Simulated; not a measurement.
input.yaml

```yaml
crystal:
  lattice:
    - [0.0, 2.3682847572, 2.3682847572]
    - [2.3682847572, 0.0, 2.3682847572]
    - [2.3682847572, 2.3682847572, 0.0]
  atoms:
    - { symbol: Cr, position: [0.125, 0.125, 0.125] }
    - { symbol: Cr, position: [0.875, 0.875, 0.875] }
hamiltonian:
  xc: lda
  pseudopotentials:
    kind: paw
    paw:
      Cr: "pseudopotentials/Cr.paw"
basis:
  ecutwfc: 420
  fft_grid_basis: typed
kpoints:
  mp_grid: { grid: [18, 18, 18], shift: [0, 0, 0] }
magnetization:
  spin_polarized: false
scf:
  occupations: { method: fermi_dirac, width: 0.1 }
output:
  stress: true
```

Terminal output

```
Warning: the record states the generating functional pbe (its physics header spells it `PBE`), which answers neither for hamiltonian.xc's functional nor for the lda family's — results may be inconsistent (PPs are generated against a specific XC)
Engine: dft, aarch64-unknown-linux-gnu
Pseudopotentials: kind: paw
Pseudopotential: Cr, paw, valence charge 14, recommended cutoff 420 eV (normal) 
Functional definition: SPW92
  exchange = slater_x
  correlation = pw_c
Crystal: 2 atoms, lattice volume = 26.566 Å³
Basis set: ecut = 420 eV, 531 PW (Γ)
Bands: 18, of which v1, the nominal top of the filled ones, is band 14 counted from 1 (13 counted from 0)
Symmetry: 48 space group operations
Space group: Fd-3m (ITA 227), of the structure as read, at distance tolerance 3.0e-5 Å
k-points: 195 of 5832
Non-local potential: Cr, projectors of the file, l = 0: 3, l = 1: 2, l = 2: 3, l = 3: 1
PAW form: soft (Blöchl's): semilocal exchange-correlation on the pseudo side does not see the compensation charge
PAW frozen core: Cr, regenerated for the run's functional, and the local potential with it (the file was generated under x = pbe(κ = 0.804, μ = 0.2195149727645171), c = pbe(β = 0.06672455060314922))
PAW one-centre angular grid: Cr, 590 points (default); XC on 64 Gauss nodes
Initial density: superposition of atomic densities (neutral atoms: chi_scale 0, normalization atom), corrected by the library's trained network
Initial wavefunctions: pseudopotential atomic-orbital guess
Functional: x = slater, c = lda
SCF iter   1: F=—  HF=-6641.515117 eV  |F-HF|=—  |Δ(HF+E_count)|=         —  Δρ=9.19e-3  dr2=1.11e-2  ethr=1.77e-3  ⟨swp⟩=3.1  Hψ=13417  notcnv=0
SCF iter   2: F=—  HF=-6641.512058 eV  |F-HF|=—  |Δ(HF+E_count)|=   3.06e-3  Δρ=5.27e-3  dr2=5.74e-3  ethr=3.97e-5  ⟨swp⟩=2.1  Hψ=6180  notcnv=0
SCF iter   3: F=—  HF=-6641.510376 eV  |F-HF|=—  |Δ(HF+E_count)|=   1.68e-3  Δρ=1.32e-3  dr2=3.16e-4  ethr=2.05e-5  ⟨swp⟩=2.0  Hψ=4272  notcnv=0
SCF iter   4: F=—  HF=-6641.510288 eV  |F-HF|=—  |Δ(HF+E_count)|=   8.71e-5  Δρ=3.17e-4  dr2=2.21e-5  ethr=1.13e-6  ⟨swp⟩=2.3  Hψ=5419  notcnv=0
SCF iter   5: F=—  HF=-6641.510287 eV  |F-HF|=—  |Δ(HF+E_count)|=   1.01e-6  Δρ=6.46e-5  dr2=7.79e-7  ethr=7.88e-8  ⟨swp⟩=2.2  Hψ=4298  notcnv=0
SCF iter   6: F=-6641.510288 eV  HF=-6641.510288 eV  |F-HF|=3.34e-8  |Δ(HF+E_count)|=   1.29e-7  Δρ=2.05e-5  dr2=8.56e-8  ethr=3.57e-10  ⟨swp⟩=4.1  Hψ=11149  notcnv=0
SCF 1 converged in 6 iterations: F = -6641.510288 eV  dr2 = 8.56e-8
SCF converged after 6 iterations
Free energy (F): -6641.510288 eV
Harris-Foulkes:  -6641.510288 eV  (|F-HF|=3.34e-8)
Internal energy: -6641.411552 eV  (E = F + TS)
E sigma→0 (E₀):  -6641.460920 eV
Entropy (-TS):   -0.098735 eV (-49.368 meV/atom)
Fermi energy:    15.803978 eV
--- Per-component energies (eV) ---
  E_band       = -365.292632
  E_kinetic    = 702.550180
  E_local      = -3100.170394  (includes V_loc(G=0)·N_el)
  E_nonlocal   = 184.443736
  E_hartree    = 1354.924414
  E_xc         = -277.495375
  E_vxc        = -355.980776  (∫ρ·V_xc dr)
  E_paw        = -2296.619650  (= ΣΔE_a)
  E_vpaw       = -505.966389  (= ΣTr[D̂ρ^β])
  E_aug_tail   = 0.000726  (compensation charges beyond the density's cutoff)
  E_ewald      = -3209.775439
  E_core_change = 0.730249  (= ΣΔE_core)
  E_smearing   = -0.098735  (= −TS)
  E_closure    = 0.000000  (closes the sum)
  Σ components = -6641.510288   (vs F -6641.510288, Δ=0.00e0)
--- Stress (GPa, compression-positive) ---
       20.241739       0.000000      -0.000000
       -0.000000      20.241739       0.000000
        0.000000       0.000000      20.241739
  P = ⅓ Tr σ = 20.2417 GPa (202.417 kbar)
```

Run time: the run behind this (2 atoms in its input) took 2.4 s of wall time on 2 threads (processor not recorded). The program was a development build.
